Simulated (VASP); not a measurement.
Here is a VASP 6.6.1 calculation.

File INCAR:

```
SYSTEM = HfB3
ALGO     = Normal         ! electronic algorithm
EDIFF    = 1E-7           ! SCF threshold, eV
ENCUT    = 520            ! plane-wave cutoff, eV
GGA      = PE             ! functional
ISIF     = 2              ! what is computed and relaxed
ISMEAR   = 0              ! smearing method
LASPH    = .True.         ! aspherical terms in the spheres
LCHARG   = .False.        ! write CHGCAR
LREAL    = .False.        ! projectors in reciprocal space
LWAVE    = .False.        ! write WAVECAR
NBANDS   = 29             ! bands
NELM     = 80             ! most SCF steps
PREC     = Accurate       ! precision mode
SIGMA    = 0.1            ! smearing width, eV
```

KPOINTS

```
k-points
0
Gamma
  6 6 6
  0 0 0
```

File POSCAR:

```
HfB3
1.0
    2.4453580355      1.4118281200      4.1152534982
   -2.4453580355      1.4118281200      4.1152534982
    0.0000000000     -2.8236562401      4.1152534982
Hf B
2 6
Direct
    0.5000000000      0.5000000000      0.5000000000
    0.0000000000      0.0000000000      0.0000000000
    0.1775000000      0.3225000000      0.7500000000
    0.7500000000      0.1775000000      0.3225000000
    0.3225000000      0.7500000000      0.1775000000
    0.8225000000      0.6775000000      0.2500000000
    0.2500000000      0.8225000000      0.6775000000
    0.6775000000      0.2500000000      0.8225000000
```

Potentials or basis: VASP PAW PBE potentials, release 64 (Hf_pv, B).

Run with:

```sh
$ cat potpaw_PBE.64/Hf_pv/POTCAR potpaw_PBE.64/B/POTCAR > POTCAR
$ mpirun -np 1 vasp_std > vasp.out
```

Predict the largest force.

2.731 eV/Å.

Estimate the band gap on the k mesh.

none (metal or under the smearing width).

Predict the pressure.

107.9 GPa.

Forces on the atoms (eV/Å):
```
Hf   0.000  0.000  0.000
Hf   0.000  0.000  0.000
B   -2.731  0.000  0.000
B    1.366 -2.366  0.000
B    1.366  2.366  0.000
B    2.731  0.000  0.000
B   -1.366  2.366  0.000
B   -1.366 -2.366  0.000
```

Caveat: the pressure on the cell as given is tens of GPa; forces of over 1 eV/Å show positions far from the minimum, so gaps and moduli don't describe the material at rest. Spin-orbit coupling is left out, which matters for the levels of Hf.

Timing: the PBE single point behind this (8 atoms in its input) needed 3.1 min of wall time on one MPI rank of AMD EPYC 7R13 (Zen 3). The host was shared, so the time is rough.
